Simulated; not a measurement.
**LuPt3 (AuCu3 type): zero-pressure volume and bulk modulus with rPW86-PBE + rVV10**

What volume and stiffness does rPW86-PBE + rVV10 give for LuPt3 (AuCu3 type)?

Method: DFT rPW86-PBE + rVV10, scalar-relativistic, plane waves, PAW.

### Step 1. The system as given

The structure is cubic, space group Pm-3m (No. 221). Conventional cell: a = 4.027 Å, b = 4.027 Å, c = 4.027 Å, α = 90.00°, β = 90.00°, γ = 90.00°. Lu (site symmetry m-3m) has 12 Pt at 2.85 Å as nearest neighbours. Pt (site symmetry 4/mmm) is surrounded by 4 Lu at 2.85 Å and 8 Pt at 2.85 Å.

Structure file:

```
Lu Pt
1.0
     4.02700    0.00000    0.00000
     0.00000    4.02700    0.00000
     0.00000    0.00000    4.02700
Lu Pt
1 3
Direct
  0.00000 0.00000 0.00000
  0.00000 0.50000 0.50000
  0.50000 0.50000 0.00000
  0.50000 0.00000 0.50000
```

An earlier run on this cell at PBE gave 8.78 GPa at 16.326 Å³/atom (8×8×8 mesh), no gap. The cell is compressed at this level.

### Step 2. At the given cell

Input file input.yaml:

```yaml
crystal:
  lattice:
    - [4.0270006643, 0.0, 0.0]
    - [0.0, 4.0270006643, 0.0]
    - [0.0, 0.0, 4.0270006643]
  atoms:
    - { symbol: Lu, position: [0.0, 0.0, 0.0] }
    - { symbol: Pt, position: [0.0, 0.5, 0.5] }
    - { symbol: Pt, position: [0.5, 0.5, 0.0] }
    - { symbol: Pt, position: [0.5, 0.0, 0.5] }
basis:
  ecutwfc: 420
  ecutrho_ratio: 4
kpoints:
  mp_grid: { grid: [8, 8, 8] }
hamiltonian:
  xc: { exchange: rpw86, correlation: pbe }
  dispersion: rvv10
scf:
  occupations: { method: gaussian, width: 0.05 }
output:
  forces: true
  stress: true
  eigenvalues: true
```

Launch:

```
> dft run input.yaml --threads 4 --pin off --max-ram 6144MiB --backend cpu --events-out ev --progress --plain --runs-dir out
```

What it wrote, cut to the lines that bear on the results:

```text
Warning: RAYON_NUM_THREADS=4 ignored (pool sized by the plan → 4); use --threads N
[...]
Pseudopotentials: kind: paw
Pseudopotential: Lu, paw, valence charge 25, recommended cutoff 420 eV (normal), Lu.paw
Pseudopotential: Pt, paw, valence charge 18, recommended cutoff 420 eV (normal), Pt.paw
Functional definition: unnamed
[...]
Crystal: 4 atoms, lattice volume = 65.305 Å³
Basis set: ecut = 420 eV, 1309 PW (Γ), exchange–correlation on 54×54×54 points (8 copies of the dense FFT grid, shifted against one another)
Bands: 48, of which v1, the nominal top of the filled ones, is band 40 counted from 1 (39 counted from 0)
Symmetry: 48 space group operations
Space group: Pm-3m (ITA 221), of the structure as read, at distance tolerance 4.0e-5 Å
k-points: 35 of 512
[...]
rVV10 density: all electrons in the spheres
[...]
SCF iter   1: F=—  HF=-52581.033033 eV  |F-HF|=—  |Δ(HF+E_count)|=         —  Δρ=1.25e-2  dr2=1.03e-1  ethr=1.77e-3  ⟨swp⟩=6.6  Hψ=7555  notcnv=0  defer=2
[...]
SCF iter   9: F=-52581.009056 eV  HF=-52581.009056 eV  |F-HF|=1.19e-8  |Δ(HF+E_count)|=   1.20e-8  Δρ=3.59e-6  dr2=9.98e-9  ethr=1.27e-10  ⟨swp⟩=11.5  Hψ=9490  notcnv=0
[...]
SCF converged after 9 iterations
Free energy (F): -52581.009056 eV
[...]
E sigma→0 (E₀):  -52581.006014 eV
Entropy (-TS):   -0.006085 eV (-1.521 meV/atom)
Fermi energy:    22.354855 eV
[...]
--- Forces (eV/Å), atoms counted from 1 ---
  atom   1  Lu    -0.00000000     0.00000000     0.00000000
  atom   2  Pt     0.00000000     0.00000000     0.00000000
  atom   3  Pt     0.00000000    -0.00000000     0.00000000
  atom   4  Pt     0.00000000    -0.00000000     0.00000000
[...]
--- Stress (GPa, compression-positive) ---
       14.317928      -0.000000       0.000000
        0.000000      14.317928       0.000000
       -0.000000       0.000000      14.317928
  P = ⅓ Tr σ = 14.3179 GPa (143.179 kbar)
--- Band table (eV; the first three rows and the last of 35) ---
[...]
```

Wall time 1.3 s (4 threads of Intel Xeon 6975P-C (Granite Rapids), shared host); peak memory 0.54 GiB.

In short: volume 16.326 Å³/atom, pressure 14.32 GPa, a metal on this mesh.

### Step 3. Stepping to 17.885 Å³/atom

Edit input.yaml of step 2 so:

```diff
@@ -2,5 +2,5 @@
   lattice:
-    - [4.0270006643, 0.0, 0.0]
-    - [0.0, 4.0270006643, 0.0]
-    - [0.0, 0.0, 4.0270006643]
+    - [4.1512567792, 0.0, 0.0]
+    - [0.0, 4.1512567792, 0.0]
+    - [0.0, 0.0, 4.1512567792]
   atoms:
```

Launch:

```
> dft run input.yaml --threads 4 --pin off --max-ram 6144MiB --backend cpu --events-out ev --progress --plain --runs-dir out
```

What it wrote, cut to the lines that bear on the results:

```text
Warning: RAYON_NUM_THREADS=4 ignored (pool sized by the plan → 4); use --threads N
[...]
[... 4 set-up lines as earlier in the session ...]
[...]
Crystal: 4 atoms, lattice volume = 71.538 Å³
Basis set: ecut = 420 eV, 1365 PW (Γ), exchange–correlation on 60×60×60 points (8 copies of the dense FFT grid, shifted against one another)
Bands: 48, of which v1, the nominal top of the filled ones, is band 40 counted from 1 (39 counted from 0)
[... 1 set-up line as earlier in the session ...]
Space group: Pm-3m (ITA 221), of the structure as read, at distance tolerance 4.2e-5 Å
k-points: 35 of 512
[...]
rVV10 density: all electrons in the spheres
[...]
SCF iter   1: F=—  HF=-52581.211894 eV  |F-HF|=—  |Δ(HF+E_count)|=         —  Δρ=1.23e-2  dr2=1.05e-1  ethr=1.77e-3  ⟨swp⟩=6.6  Hψ=7385  notcnv=0
[...]
SCF iter   8: F=-52581.185532 eV  HF=-52581.185532 eV  |F-HF|=3.73e-8  |Δ(HF+E_count)|=   1.33e-7  Δρ=8.72e-6  dr2=4.70e-8  ethr=1.27e-10  ⟨swp⟩=12.3  Hψ=11366  notcnv=0
[...]
SCF converged after 8 iterations
Free energy (F): -52581.185532 eV
[...]
E sigma→0 (E₀):  -52581.183105 eV
Entropy (-TS):   -0.004854 eV (-1.213 meV/atom)
Fermi energy:    19.964290 eV
[...]
--- Forces (eV/Å), atoms counted from 1 ---
  atom   1  Lu    -0.00000000    -0.00000000    -0.00000000
  atom   2  Pt     0.00000000    -0.00000000     0.00000000
  atom   3  Pt     0.00000000     0.00000000     0.00000000
  atom   4  Pt    -0.00000000    -0.00000000     0.00000000
[...]
--- Stress (GPa, compression-positive) ---
       -3.670103       0.000000      -0.000000
       -0.000000      -3.670103       0.000000
        0.000000       0.000000      -3.670103
  P = ⅓ Tr σ = -3.6701 GPa (-36.701 kbar)
--- Band table (eV; the first three rows and the last of 35) ---
[...]
```

Run time: 1.4 s. Hardware: 4 threads of Intel Xeon 6975P-C (Granite Rapids), shared host; peak memory 0.55 GiB.

Read off: volume 17.885 Å³/atom, pressure -3.67 GPa, metallic.

### Step 4. Stepping to 17.497 Å³/atom

Edit input.yaml of step 3 so:

```diff
@@ -2,5 +2,5 @@
   lattice:
-    - [4.1512567792, 0.0, 0.0]
-    - [0.0, 4.1512567792, 0.0]
-    - [0.0, 0.0, 4.1512567792]
+    - [4.1210864381, 0.0, 0.0]
+    - [0.0, 4.1210864381, 0.0]
+    - [0.0, 0.0, 4.1210864381]
   atoms:
```

Launch:

```
> dft run input.yaml --threads 4 --pin off --max-ram 6144MiB --backend cpu --events-out ev --progress --plain --runs-dir out
```

What it wrote, cut to the lines that bear on the results:

```text
Warning: RAYON_NUM_THREADS=4 ignored (pool sized by the plan → 4); use --threads N
[...]
[... 4 set-up lines as earlier in the session ...]
[...]
Crystal: 4 atoms, lattice volume = 69.990 Å³
Basis set: ecut = 420 eV, 1357 PW (Γ), exchange–correlation on 60×60×60 points (8 copies of the dense FFT grid, shifted against one another)
Bands: 48, of which v1, the nominal top of the filled ones, is band 40 counted from 1 (39 counted from 0)
[... 1 set-up line as earlier in the session ...]
Space group: Pm-3m (ITA 221), of the structure as read, at distance tolerance 4.1e-5 Å
k-points: 35 of 512
[...]
rVV10 density: all electrons in the spheres
[...]
SCF iter   1: F=—  HF=-52581.228088 eV  |F-HF|=—  |Δ(HF+E_count)|=         —  Δρ=1.22e-2  dr2=1.01e-1  ethr=1.77e-3  ⟨swp⟩=6.4  Hψ=7417  notcnv=0  defer=3
[...]
SCF iter   8: F=-52581.203855 eV  HF=-52581.203855 eV  |F-HF|=9.84e-9  |Δ(HF+E_count)|=   1.14e-7  Δρ=7.48e-6  dr2=1.80e-8  ethr=1.27e-10  ⟨swp⟩=11.1  Hψ=12241  notcnv=0
[...]
SCF converged after 8 iterations
Free energy (F): -52581.203855 eV
[...]
E sigma→0 (E₀):  -52581.201307 eV
Entropy (-TS):   -0.005096 eV (-1.274 meV/atom)
Fermi energy:    20.521165 eV
[...]
--- Forces (eV/Å), atoms counted from 1 ---
  atom   1  Lu    -0.00000000    -0.00000000     0.00000000
  atom   2  Pt     0.00000000     0.00000000    -0.00000000
  atom   3  Pt     0.00000000    -0.00000000     0.00000000
  atom   4  Pt     0.00000000    -0.00000000     0.00000000
[...]
--- Stress (GPa, compression-positive) ---
       -0.042952       0.000000       0.000000
       -0.000000      -0.042952       0.000000
        0.000000       0.000000      -0.042952
  P = ⅓ Tr σ = -0.0430 GPa (-0.430 kbar)
--- Band table (eV; the first three rows and the last of 35) ---
[...]
```

Wall time 1.4 s (4 threads of Intel Xeon 6975P-C (Granite Rapids), shared host); peak memory 0.55 GiB.

Result: volume 17.497 Å³/atom, pressure -0.04 GPa, no gap.

### Step 5. Volume × 0.98 of the new zero

Edit input.yaml of step 4 so:

```diff
@@ -2,5 +2,5 @@
   lattice:
-    - [4.1210864381, 0.0, 0.0]
-    - [0.0, 4.1210864381, 0.0]
-    - [0.0, 0.0, 4.1210864381]
+    - [4.0934273065, 0.0, 0.0]
+    - [0.0, 4.0934273065, 0.0]
+    - [0.0, 0.0, 4.0934273065]
   atoms:
```

Launch:

```
> dft run input.yaml --threads 4 --pin off --max-ram 6144MiB --backend cpu --events-out ev --progress --plain --runs-dir out
```

What it wrote, cut to the lines that bear on the results:

```text
Warning: RAYON_NUM_THREADS=4 ignored (pool sized by the plan → 4); use --threads N
[...]
[... 4 set-up lines as earlier in the session ...]
[...]
Crystal: 4 atoms, lattice volume = 68.590 Å³
Basis set: ecut = 420 eV, 1357 PW (Γ), exchange–correlation on 60×60×60 points (8 copies of the dense FFT grid, shifted against one another)
Bands: 48, of which v1, the nominal top of the filled ones, is band 40 counted from 1 (39 counted from 0)
[... 2 set-up lines as earlier in the session ...]
k-points: 35 of 512
[...]
rVV10 density: all electrons in the spheres
[...]
SCF iter   1: F=—  HF=-52581.212363 eV  |F-HF|=—  |Δ(HF+E_count)|=         —  Δρ=1.22e-2  dr2=9.99e-2  ethr=1.77e-3  ⟨swp⟩=6.1  Hψ=7314  notcnv=0  defer=1
[...]
SCF iter   8: F=-52581.188375 eV  HF=-52581.188375 eV  |F-HF|=5.11e-9  |Δ(HF+E_count)|=   1.14e-7  Δρ=6.63e-6  dr2=2.24e-8  ethr=1.27e-10  ⟨swp⟩=10.6  Hψ=12019  notcnv=0
[...]
SCF converged after 8 iterations
Free energy (F): -52581.188375 eV
[...]
E sigma→0 (E₀):  -52581.185712 eV
Entropy (-TS):   -0.005325 eV (-1.331 meV/atom)
Fermi energy:    21.043781 eV
[...]
--- Forces (eV/Å), atoms counted from 1 ---
  atom   1  Lu    -0.00000000     0.00000000     0.00000000
  atom   2  Pt     0.00000000     0.00000000     0.00000000
  atom   3  Pt     0.00000000     0.00000000    -0.00000000
  atom   4  Pt     0.00000000    -0.00000000     0.00000000
[...]
--- Stress (GPa, compression-positive) ---
        3.663000       0.000000       0.000000
       -0.000000       3.663000       0.000000
        0.000000       0.000000       3.663000
  P = ⅓ Tr σ = 3.6630 GPa (36.630 kbar)
--- Band table (eV; the first three rows and the last of 35) ---
[...]
```

Run time: 1.3 s. Hardware: 4 threads of Intel Xeon 6975P-C (Granite Rapids), shared host; peak memory 0.55 GiB.

Result: volume 17.148 Å³/atom, pressure 3.66 GPa, a metal on this mesh.

### Step 6. Volume × 1.02 of the new zero

Edit input.yaml of step 5 so:

```diff
@@ -2,5 +2,5 @@
   lattice:
-    - [4.0934273065, 0.0, 0.0]
-    - [0.0, 4.0934273065, 0.0]
-    - [0.0, 0.0, 4.0934273065]
+    - [4.1483791967, 0.0, 0.0]
+    - [0.0, 4.1483791967, 0.0]
+    - [0.0, 0.0, 4.1483791967]
   atoms:
```

Launch:

```
> dft run input.yaml --threads 4 --pin off --max-ram 6144MiB --backend cpu --events-out ev --progress --plain --runs-dir out
```

What it wrote, cut to the lines that bear on the results:

```text
Warning: RAYON_NUM_THREADS=4 ignored (pool sized by the plan → 4); use --threads N
[...]
[... 4 set-up lines as earlier in the session ...]
[...]
Crystal: 4 atoms, lattice volume = 71.390 Å³
Basis set: ecut = 420 eV, 1365 PW (Γ), exchange–correlation on 60×60×60 points (8 copies of the dense FFT grid, shifted against one another)
Bands: 48, of which v1, the nominal top of the filled ones, is band 40 counted from 1 (39 counted from 0)
[... 2 set-up lines as earlier in the session ...]
k-points: 35 of 512
[...]
rVV10 density: all electrons in the spheres
[...]
SCF iter   1: F=—  HF=-52581.214858 eV  |F-HF|=—  |Δ(HF+E_count)|=         —  Δρ=1.23e-2  dr2=1.05e-1  ethr=1.77e-3  ⟨swp⟩=6.7  Hψ=7405  notcnv=0
[...]
SCF iter   8: F=-52581.188791 eV  HF=-52581.188791 eV  |F-HF|=2.59e-8  |Δ(HF+E_count)|=   1.69e-7  Δρ=8.41e-6  dr2=3.75e-8  ethr=1.27e-10  ⟨swp⟩=12.4  Hψ=11433  notcnv=0
[...]
SCF converged after 8 iterations
Free energy (F): -52581.188791 eV
[...]
E sigma→0 (E₀):  -52581.186354 eV
Entropy (-TS):   -0.004873 eV (-1.218 meV/atom)
Fermi energy:    20.016853 eV
[...]
--- Forces (eV/Å), atoms counted from 1 ---
  atom   1  Lu    -0.00000000     0.00000000    -0.00000000
  atom   2  Pt     0.00000000     0.00000000    -0.00000000
  atom   3  Pt     0.00000000    -0.00000000     0.00000000
  atom   4  Pt     0.00000000    -0.00000000     0.00000000
[...]
--- Stress (GPa, compression-positive) ---
       -3.341542      -0.000000       0.000000
        0.000000      -3.341542       0.000000
        0.000000       0.000000      -3.341542
  P = ⅓ Tr σ = -3.3415 GPa (-33.415 kbar)
--- Band table (eV; the first three rows and the last of 35) ---
[...]
```

It took 1.3 s on 4 threads of Intel Xeon 6975P-C (Granite Rapids), shared host; peak memory 0.55 GiB.

Result: volume 17.847 Å³/atom, pressure -3.34 GPa, a metal on this mesh.

### Step 7. Volume × 0.96 of the new zero

Edit input.yaml of step 6 so:

```diff
@@ -2,5 +2,5 @@
   lattice:
-    - [4.1483791967, 0.0, 0.0]
-    - [0.0, 4.1483791967, 0.0]
-    - [0.0, 0.0, 4.1483791967]
+    - [4.0653892532, 0.0, 0.0]
+    - [0.0, 4.0653892532, 0.0]
+    - [0.0, 0.0, 4.0653892532]
   atoms:
```

Launch:

```
> dft run input.yaml --threads 4 --pin off --max-ram 6144MiB --backend cpu --events-out ev --progress --plain --runs-dir out
```

What it wrote, cut to the lines that bear on the results:

```text
Warning: RAYON_NUM_THREADS=4 ignored (pool sized by the plan → 4); use --threads N
[...]
[... 4 set-up lines as earlier in the session ...]
[...]
Crystal: 4 atoms, lattice volume = 67.190 Å³
Basis set: ecut = 420 eV, 1357 PW (Γ), exchange–correlation on 60×60×60 points (8 copies of the dense FFT grid, shifted against one another)
Bands: 48, of which v1, the nominal top of the filled ones, is band 40 counted from 1 (39 counted from 0)
[... 2 set-up lines as earlier in the session ...]
k-points: 35 of 512
[...]
rVV10 density: all electrons in the spheres
[...]
SCF iter   1: F=—  HF=-52581.161895 eV  |F-HF|=—  |Δ(HF+E_count)|=         —  Δρ=1.24e-2  dr2=1.02e-1  ethr=1.77e-3  ⟨swp⟩=6.1  Hψ=7442  notcnv=0  defer=3
[...]
SCF iter   9: F=-52581.138414 eV  HF=-52581.138414 eV  |F-HF|=5.75e-10  |Δ(HF+E_count)|=   9.01e-9  Δρ=3.42e-6  dr2=7.05e-9  ethr=1.27e-10  ⟨swp⟩=11.4  Hψ=9586  notcnv=0
[...]
SCF converged after 9 iterations
Free energy (F): -52581.138414 eV
[...]
E sigma→0 (E₀):  -52581.135588 eV
Entropy (-TS):   -0.005652 eV (-1.413 meV/atom)
Fermi energy:    21.587227 eV
[...]
--- Forces (eV/Å), atoms counted from 1 ---
  atom   1  Lu    -0.00000000    -0.00000000    -0.00000000
  atom   2  Pt     0.00000000     0.00000000     0.00000000
  atom   3  Pt     0.00000000     0.00000000    -0.00000000
  atom   4  Pt     0.00000000    -0.00000000    -0.00000000
[...]
--- Stress (GPa, compression-positive) ---
        7.845134       0.000000       0.000000
        0.000000       7.845134       0.000000
        0.000000       0.000000       7.845134
  P = ⅓ Tr σ = 7.8451 GPa (78.451 kbar)
--- Band table (eV; the first three rows and the last of 35) ---
[...]
```

Run time: 1.4 s. Hardware: 4 threads of Intel Xeon 6975P-C (Granite Rapids), shared host; peak memory 0.55 GiB.

Result: volume 16.798 Å³/atom, pressure 7.85 GPa, a metal on this mesh.

### Step 8. Volume × 1.04 of the new zero

Edit input.yaml of step 7 so:

```diff
@@ -2,5 +2,5 @@
   lattice:
-    - [4.0653892532, 0.0, 0.0]
-    - [0.0, 4.0653892532, 0.0]
-    - [0.0, 0.0, 4.0653892532]
+    - [4.1753174787, 0.0, 0.0]
+    - [0.0, 4.1753174787, 0.0]
+    - [0.0, 0.0, 4.1753174787]
   atoms:
```

Launch:

```
> dft run input.yaml --threads 4 --pin off --max-ram 6144MiB --backend cpu --events-out ev --progress --plain --runs-dir out
```

What it wrote, cut to the lines that bear on the results:

```text
Warning: RAYON_NUM_THREADS=4 ignored (pool sized by the plan → 4); use --threads N
[...]
[... 4 set-up lines as earlier in the session ...]
[...]
Crystal: 4 atoms, lattice volume = 72.789 Å³
Basis set: ecut = 420 eV, 1365 PW (Γ), exchange–correlation on 60×60×60 points (8 copies of the dense FFT grid, shifted against one another)
Bands: 48, of which v1, the nominal top of the filled ones, is band 40 counted from 1 (39 counted from 0)
[... 2 set-up lines as earlier in the session ...]
k-points: 35 of 512
[...]
rVV10 density: all electrons in the spheres
[...]
SCF iter   1: F=—  HF=-52581.173314 eV  |F-HF|=—  |Δ(HF+E_count)|=         —  Δρ=1.25e-2  dr2=1.11e-1  ethr=1.77e-3  ⟨swp⟩=6.8  Hψ=7443  notcnv=0
[...]
SCF iter   8: F=-52581.146521 eV  HF=-52581.146521 eV  |F-HF|=2.09e-8  |Δ(HF+E_count)|=   1.98e-7  Δρ=7.86e-6  dr2=3.08e-8  ethr=1.27e-10  ⟨swp⟩=12.5  Hψ=11380  notcnv=0
[...]
SCF converged after 8 iterations
Free energy (F): -52581.146521 eV
[...]
E sigma→0 (E₀):  -52581.144153 eV
Entropy (-TS):   -0.004735 eV (-1.184 meV/atom)
Fermi energy:    19.529626 eV
[...]
--- Forces (eV/Å), atoms counted from 1 ---
  atom   1  Lu    -0.00000000    -0.00000000    -0.00000000
  atom   2  Pt     0.00000000     0.00000000     0.00000000
  atom   3  Pt     0.00000000    -0.00000000     0.00000000
  atom   4  Pt     0.00000000    -0.00000000     0.00000000
[...]
--- Stress (GPa, compression-positive) ---
       -6.279407       0.000000      -0.000000
        0.000000      -6.279407       0.000000
       -0.000000       0.000000      -6.279407
  P = ⅓ Tr σ = -6.2794 GPa (-62.794 kbar)
--- Band table (eV; the first three rows and the last of 35) ---
[...]
```

It took 1.4 s on 4 threads of Intel Xeon 6975P-C (Granite Rapids), shared host; peak memory 0.56 GiB.

This gives: volume 18.197 Å³/atom, pressure -6.28 GPa, no gap.

### Step 9. Energy and pressure against volume

Energies have the smearing extrapolated to zero and count from the lowest point.

```csv
volume (Å³/atom),energy (meV/atom),pressure (GPa)
16.798,16.43,7.85
17.148,3.90,3.66
17.497,0.00,-0.04
17.847,3.74,-3.34
18.197,14.29,-6.28
```

volume (Å³/atom), energy (meV/atom) and a bar:
```
    16.80       16.4 ##############################
    17.15        3.9 #######
    17.50        0.0 
    17.85        3.7 #######
    18.20       14.3 ##########################
```

### Step 10. What came out

| quantity | value |
| --- | --- |
| V0 | 17.494 Å³/atom |
| B0 | 175 GPa |
| gap on the mesh | none (metal) |
| time in all | 9.4 s |

**Reading.** rPW86-PBE + rVV10 puts the minimum at 17.49 Å³/atom, +7.2 % from the cell given, which stood at 8.8 GPa under PBE, with a bulk modulus of 175 GPa. The PAW datasets were made for PBE. Spin–orbit coupling is left out, though the cell holds Pt; in elements this heavy it can shift levels and gaps by tenths of an eV.
